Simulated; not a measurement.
## Notes on NbN

```yaml
crystal:
  lattice:
    - [4.37255, 2.18627, 2.18627]
    - [2.18627, 4.37255, 2.18627]
    - [2.18627, 2.18627, 4.37255]
  atoms:
    - { symbol: Nb, position: [0.00000, 0.00000, 0.00000] }
    - { symbol: Nb, position: [0.50000, 0.50000, 0.50000] }
    - { symbol: N, position: [0.25000, 0.25000, 0.25000] }
    - { symbol: N, position: [0.75000, 0.75000, 0.75000] }
```

Level: PBE, with U_eff = 1.42 eV on Nb d (all-electron-ortho-atomic projectors), collinear spin; 420 eV; 7×7×7 Γ-centred mesh; gaussian occupations (width 0.0425 eV); the program, fixed geometry.

The state carries no moments; the state need not be the lowest.

- At the Fermi level: It is a metal, with about 1.7 states/eV a cell as the mean within 0.25 eV of the Fermi level, mostly Nb d (80 %) and N p (16 %).
- Stress: The pressure is 11.9 GPa (compression positive), so with the atoms held at these fractions the cell would first expand.
- Contacts: Nb–N at 2.19 Å: least valence density 0.55 e/Å³ and ELF 0.21 there. These are pseudo-fields; inside the PAW spheres they differ from the all-electron ones.
- Charges: Bader charges in e: Nb +1.78, N -1.78. In the mean Nb gives up most and N takes most.

Origin: a known structure type with other elements, at an estimated volume, so it need not be a known compound. Caveats: the k mesh is coarse if the cell is a metal.

Timing: the run behind this (4 atoms in its input) took 40 s of wall time on one thread (processor not recorded). The program was a development build.
